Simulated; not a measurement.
# Structure search for IrRu₂

Theory: DFT PBE, scalar-relativistic, plane waves, PAW. All cells share a 420 eV cutoff and Γ-centred k meshes spaced at most about 0.3 Å⁻¹ (about 0.25 or finer for metals, 2π included). No spin polarisation.

Formation energies are uncorrected and refer to the elements' standard structures at the same level.

Temperature and zero-point effects are left out. Larger cells and other orderings weren't all tried, so the list isn't exhaustive. These runs have no spin–orbit coupling, which can matter for Ir.

Invented guesses were relaxed alike, and ends that match in structure were merged. ΔE counts from the first row. Coordination counts all near atoms (those within 1.25 times the shortest distance at each site; a plus sign parts nearer from farther groups). The ends were matched against large subsets of the Crystallography Open Database and the Materials Project, so a missing match doesn't prove that a structure is unreported.

| # | reached from | type and space group | atoms | Å³/atom | coordination | ΔE (meV/atom) | gap on mesh (eV) | in databases | checks |
| --- | --- | --- | --- | --- | --- | --- | --- | --- | --- |
| 1 | Ru and Ir ordered on hcp sites | P6_3/mmc (No. 194) | 6 | 14.0 | Ru 12, Ir 12 | 0 | 0.00 | no match | no imaginary mode at Γ (other wave vectors untested) |
| 2 | Ru and Ir ordered on hcp sites | P-3m1 (No. 164) | 6 | 14.0 | Ru 12, Ir 12 | 23 | 0.00 | no match | - |
| 3 | Ru and Ir ordered on fcc sites | I4/mmm (No. 139) | 3 | 14.0 | Ru 12, Ir 12 | 48 | 0.00 | no match | - |
| 4 | Ni2H type (P-3m1) | P-3m1 (No. 164) | 3 | 14.0 | Ru 12, Ir 12 | 59 | 0.00 | no match | no imaginary mode on a 3×3×1 q mesh |
| 5 | ThCu2 type (P6/mmm) | P6/mmm (No. 191) | 3 | 14.3 | Ru 11, Ir 14 | 275 | 0.00 | no match | - |
| 6 | cubic Laves (C15) type (Fd-3m) | cubic Laves (C15), Fd-3m (No. 227) | 6 | 14.8 | Ru 6+6, Ir 16 | 676 | 0.00 | no match | - |
| 7 | Si2Ni type (Fm-3m) | fluorite, Fm-3m (No. 225) | 3 | 16.9 | Ru 4+6, Ir 8 | 783 | 0.00 | no match | - |
| 8 | random cell | P6/mmm (No. 191) | 3 | 15.4 | Ru 8, Ir 8 | 800 | 0.00 | no match | - |

The lowest: Space group P6_3/mmc (No. 194), hexagonal, a = 2.732 Å, c = 12.997 Å. Ru is surrounded by 9 Ru at 2.63–2.73 Å and 3 Ir at 2.71 Å; around Ir lie 6 Ru at 2.71 Å and 6 Ir at 2.73 Å. Its energy over the elements is −0.04 eV/atom. A negative formation energy is needed for stability but isn't enough: competing phases decide. An observed structure of this formula, if there is one, may be missing.

```cif
data_structure
_symmetry_space_group_name_H-M 'P6_3/mmc'
_symmetry_Int_Tables_number 194
_cell_length_a 2.7324
_cell_length_b 2.7324
_cell_length_c 12.9966
_cell_angle_alpha 90.000
_cell_angle_beta 90.000
_cell_angle_gamma 120.000
_cell_volume 84.03
loop_
_atom_site_label
_atom_site_type_symbol
_atom_site_symmetry_multiplicity
_atom_site_Wyckoff_symbol
_atom_site_fract_x
_atom_site_fract_y
_atom_site_fract_z
_atom_site_occupancy
Ru1 Ru 4 f 0.33333 0.66667 0.08090 1
Ir1 Ir 2 d 0.33333 0.66667 0.75000 1
```

The second: Space group P-3m1 (No. 164), trigonal, a = 2.730 Å, c = 13.027 Å. Ru on its first site is surrounded by 12 Ru at 2.65–2.73 Å; around Ru on its second site lie 9 Ru at 2.65–2.73 Å and 3 Ir at 2.69 Å; around Ir lie 3 Ru at 2.69 Å and 9 Ir at 2.73–2.77 Å. Counting all near atoms, the first and the second both have Ru 12, Ir 12. Shaken at random and relaxed again, row 4 came back. Cells without such a test can be saddle points.

```
Ru Ir
1.0
     2.73044    0.00000    0.00000
    -1.36522    2.36463    0.00000
     0.00000    0.00000   13.02685
Ru Ir
4 2
Direct
  0.33333 0.66667 0.91756
  0.33333 0.66667 0.24576
  0.66667 0.33333 0.08244
  0.66667 0.33333 0.75424
  0.33333 0.66667 0.58730
  0.66667 0.33333 0.41270
```

Some structure types and database cells were kept out of the candidates from the start, so a known form may be missing.
